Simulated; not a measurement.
An input:

```yaml
crystal:
  lattice:
    - [2.4799764167, 0.0, 0.0]
    - [-1.2399882084, 2.1477225776, 0.0]
    - [0.0, 0.0, 8.2141763838]
  atoms:
    - { symbol: Fe, position: [0.0, 0.0, 0.0], spin: 1.097 }
    - { symbol: Fe, position: [0.0, 0.0, 0.5], spin: 1.097 }
    - { symbol: Fe, position: [0.3333333333, 0.6666666667, 0.25], spin: -1.658 }
    - { symbol: Fe, position: [0.6666666667, 0.3333333333, 0.75], spin: -1.658 }
hamiltonian:
  xc: rpbe
  pseudopotentials:
    kind: paw
    paw:
      Fe: "pseudopotentials/Fe.paw"
basis:
  ecutwfc: 420
  fft_grid_basis: typed
kpoints:
  mp_grid: { grid: [19, 19, 5], shift: [0, 0, 0] }
magnetization:
  spin_polarized: true
scf:
  occupations: { method: fermi_dirac, width: 0.05 }
```

Terminal output

```
Engine: dft, aarch64-unknown-linux-gnu
Pseudopotentials: kind: paw
Pseudopotential: Fe, paw, valence charge 16, recommended cutoff 420 eV (normal) 
Functional definition: RPBE
  parameter kappa = 0.804
  parameter beta = 0.06672455060314922
  exchange = rpbe_x(kappa = kappa, mu = beta*pi^2/3)
  correlation = pbe_c(beta = beta)
Crystal: 4 atoms, lattice volume = 43.751 Å³
Basis set: ecut = 420 eV, 837 PW (Γ)
Bands: 42, of which v1, the nominal top of the filled ones, is band 32 counted from 1 (31 counted from 0)
Symmetry: 24 space group operations
Space group: P63/mmc (ITA 194), of the structure as read, at distance tolerance 3.5e-5 Å
Magnetic group: BNS 194.263 (UNI 1493), of the structure as read, at distance tolerance 3.5e-5 Å
k-points: 120 of 1805
Non-local potential: Fe, projectors of the file, l = 0: 3, l = 1: 2, l = 2: 3, l = 3: 1
PAW form: soft (Blöchl's): semilocal exchange-correlation on the pseudo side does not see the compensation charge
PAW frozen core: Fe, regenerated for the run's functional, and the local potential with it (the file was generated under x = pbe(κ = 0.804, μ = 0.2195149727645171), c = pbe(β = 0.06672455060314922))
PAW one-centre angular grid: Fe, 590 points (default); XC on 64 Gauss nodes
Initial density: superposition of atomic densities (chi_scale 0.1, normalization cell)
Starting moments: Σ|m| = 5.51 μB on 4 of 4 sites
Initial wavefunctions: pseudopotential atomic-orbital guess
Functional: x = rpbe, c = pbe(β = 0.06672455060314922)
SCF iter   1: F=—  HF=-17941.286054 eV  |F-HF|=—  |Δ(HF+E_count)|=         —  Δρ=9.12e-2 (↑9.12e-2 ↓9.09e-2)  dr2=7.00e0  dr2_m=8.71e-1  M=-0.947 μB ∫|m|=3.613 μB  β_m=0.30  ethr=3.10e-3  ⟨swp⟩=5.1  Hψ=31661  notcnv=0  defer=3
Mixer restart at iter 1: flushing history
SCF iter   2: F=—  HF=-17938.482968 eV  |F-HF|=—  |Δ(HF+E_count)|=    2.80e0  Δρ=3.31e-2 (↑3.31e-2 ↓2.47e-2)  dr2=9.13e-1  dr2_m=6.07e-2  M=-1.088 μB ∫|m|=4.598 μB  β_m=0.35  ethr=3.10e-3  ⟨swp⟩=2.8  Hψ=17928  notcnv=0  defer=225
SCF iter   3: F=—  HF=-17939.031729 eV  |F-HF|=—  |Δ(HF+E_count)|=   5.49e-1  Δρ=2.57e-2 (↑2.25e-2 ↓2.57e-2)  dr2=3.51e-2  dr2_m=2.09e-1  M=-1.152 μB ∫|m|=5.232 μB  β_m=0.66  ethr=1.43e-3  ⟨swp⟩=2.1  Hψ=15470  notcnv=0  defer=225
SCF iter   4: F=—  HF=-17940.121621 eV  |F-HF|=—  |Δ(HF+E_count)|=    1.09e0  Δρ=2.91e-2 (↑2.91e-2 ↓1.70e-2)  dr2=3.20e-1  dr2_m=1.31e-1  M=-1.124 μB ∫|m|=5.521 μB  β_m=0.66  ethr=5.48e-5  ⟨swp⟩=3.0  Hψ=20968  notcnv=0  defer=228
SCF iter   5: F=—  HF=-17940.341065 eV  |F-HF|=—  |Δ(HF+E_count)|=   2.19e-1  Δρ=3.21e-2 (↑7.59e-3 ↓3.21e-2)  dr2=3.60e-1  dr2_m=1.19e-1  M=-1.264 μB ∫|m|=5.630 μB  β_m=0.49  ethr=5.48e-5  ⟨swp⟩=3.0  Hψ=22222  notcnv=0  defer=228
...
SCF iter  16: F=—  HF=-17940.353896 eV  |F-HF|=—  |Δ(HF+E_count)|=  2.95e-10  Δρ=3.25e-6 (↑3.25e-6 ↓1.86e-6)  dr2=9.19e-9  dr2_m=5.54e-10  M=-1.195 μB ∫|m|=5.567 μB  β_m=0.77  ethr=6.57e-11  ⟨swp⟩=1.6  Hψ=10650  notcnv=0  defer=233
SCF iter  17: F=-17940.353896 eV  HF=-17940.353896 eV  |F-HF|=1.30e-8  |Δ(HF+E_count)|=  4.00e-11  Δρ=2.58e-6 (↑2.58e-6 ↓2.50e-6)  dr2=1.33e-8  dr2_m=2.61e-11  M=-1.195 μB ∫|m|=5.567 μB  ethr=1.44e-11  ⟨swp⟩=1.0  Hψ=21824  notcnv=0
SCF 1 converged in 17 iterations: F = -17940.353896 eV  dr2 = 1.33e-8
Symmetry: 12 space group operations
k-points: 180 of 1805
Initial density: read from a saved state, or passed on in memory by an earlier SCF of this step, an earlier step, the calling program or the single point that the run made first
Starting moments: Σ|m| = 5.51 μB on 4 of 4 sites; this step starts from the density that it was given
Initial wavefunctions: those read from a saved state, or passed on in memory by an earlier step or the calling program
iter 1 solved again at ethr=2.07e-11 eV; its pass at ethr=1.56e-6 eV (dr2=1.32e-8 eV) is discarded
SCF iter   1: F=—  HF=-17940.353896 eV  |F-HF|=—  |Δ(HF+E_count)|=         —  Δρ=2.56e-6 (↑2.56e-6 ↓2.50e-6)  dr2=1.32e-8  dr2_m=2.65e-11  M=-1.195 μB ∫|m|=5.567 μB  ethr=2.07e-11  ⟨swp⟩=1.0  Hψ=64368  notcnv=0
SCF iter   2: F=—  HF=-17940.612023 eV  |F-HF|=—  |Δ(HF+E_count)|=   2.58e-1  Δρ=5.18e-2 (↑4.87e-2 ↓5.18e-2)  dr2=1.22e1  dr2_m=2.68e-2  M=-1.642 μB ∫|m|=4.868 μB  ethr=1.56e-6  ⟨swp⟩=1.3  Hψ=71188  notcnv=0
SCF iter   3: F=—  HF=-17940.419150 eV  |F-HF|=—  |Δ(HF+E_count)|=   1.93e-1  Δρ=1.73e-2 (↑1.40e-2 ↓1.73e-2)  dr2=1.01e0  dr2_m=4.82e-3  M=-1.671 μB ∫|m|=5.216 μB  ethr=1.56e-6  ⟨swp⟩=1.0  Hψ=51294  notcnv=0
SCF iter   4: F=—  HF=-17940.402146 eV  |F-HF|=—  |Δ(HF+E_count)|=   1.70e-2  Δρ=1.40e-3 (↑1.23e-3 ↓1.40e-3)  dr2=7.99e-3  dr2_m=3.93e-5  M=-1.652 μB ∫|m|=5.357 μB  ethr=1.56e-6  ⟨swp⟩=1.2  Hψ=40800  notcnv=0
this SCF's setup event announced max_iter 4: a cap that the engine derives, which gives way to 183 iterations because this look along open shells stands lower than the state that it set out from. From here on the SCF can send more iterations than it announced.
SCF iter   5: F=—  HF=-17940.402003 eV  |F-HF|=—  |Δ(HF+E_count)|=   1.43e-4  Δρ=7.70e-5 (↑6.61e-5 ↓7.70e-5)  dr2=1.93e-5  dr2_m=6.56e-8  M=-1.653 μB ∫|m|=5.363 μB  ethr=1.56e-6  ⟨swp⟩=1.0  Hψ=33002  notcnv=0
SCF iter   6: F=—  HF=-17940.402002 eV  |F-HF|=—  |Δ(HF+E_count)|=   3.59e-7  Δρ=4.76e-6 (↑3.53e-6 ↓4.76e-6)  dr2=1.07e-7  dr2_m=3.12e-10  M=-1.653 μB ∫|m|=5.363 μB  ethr=3.27e-8  ⟨swp⟩=1.0  Hψ=31696  notcnv=0
SCF iter   7: F=-17940.402002 eV  HF=-17940.402002 eV  |F-HF|=4.06e-9  |Δ(HF+E_count)|=   2.49e-9  Δρ=8.99e-7 (↑7.18e-7 ↓8.99e-7)  dr2=4.14e-9  dr2_m=1.41e-11  M=-1.653 μB ∫|m|=5.363 μB  ethr=1.56e-10  ⟨swp⟩=1.0  Hψ=31680  notcnv=0
SCF iter   8: F=-17940.402002 eV  HF=-17940.402002 eV  |F-HF|=4.06e-9  |Δ(HF+E_count)|=  7.28e-12  Δρ=9.01e-7 (↑7.18e-7 ↓9.01e-7)  dr2=4.14e-9  dr2_m=1.46e-11  M=-1.653 μB ∫|m|=5.363 μB  ethr=6.47e-12  ⟨swp⟩=1.1  Hψ=36422  notcnv=0
SCF 2 converged in 8 iterations: F = -17940.402002 eV  dr2 = 4.14e-9
SCF converged after 17 iterations
Magnetization: -1.1950 μB (31.4025 up, 32.5975 down)
Absolute magnetization: 5.5672 μB (∫|ρ↑−ρ↓|, with the PAW one-centre terms)
Spin contamination: 1.6023 ħ² per cell (⟨S²⟩ above its minimum at these occupations)
Per-site moments (μB) at R_I (Å): [(1.0523947202080148, 1.0229902718771988), (1.052394720208015, 1.0229902718771988), (-1.658580316749532, 1.0229902718771988), (-1.6585803167495325, 1.0229902718771988)]
Free energy (F): -17940.353896 eV
Harris-Foulkes:  -17940.353896 eV  (|F-HF|=1.30e-8)
Internal energy: -17940.303992 eV  (E = F + TS)
E sigma→0 (E₀):  -17940.328944 eV
Entropy (-TS):   -0.049904 eV (-12.476 meV/atom)
Fermi energy:    19.635691 eV
--- Per-component energies (eV) ---
  E_band       = -798.283421
  E_kinetic    = 1408.238796
  E_local      = -8054.531405  (includes V_loc(G=0)·N_el)
  E_nonlocal   = 859.019715
  E_hartree    = 3391.708802
  E_xc         = -474.646408
  E_vxc        = -610.630718  (∫ρ·V_xc dr)
  E_paw        = -5477.397229  (= ΣΔE_a)
  E_vpaw       = -1183.801525  (= ΣTr[D̂ρ^β])
  E_aug_tail   = 0.003174  (compensation charges beyond the density's cutoff)
  E_ewald      = -9592.506962
  E_core_change = -0.192476  (= ΣΔE_core)
  E_smearing   = -0.049904  (= −TS)
  E_closure    = 0.000000  (closes the sum)
  Σ components = -17940.353896   (vs F -17940.353896, Δ=0.00e0)
```

Run time: the run behind this (4 atoms in its input) needed 2.9 min of wall time on 2 threads of Arm Neoverse V1. The host was shared with other jobs. The program was a development build.
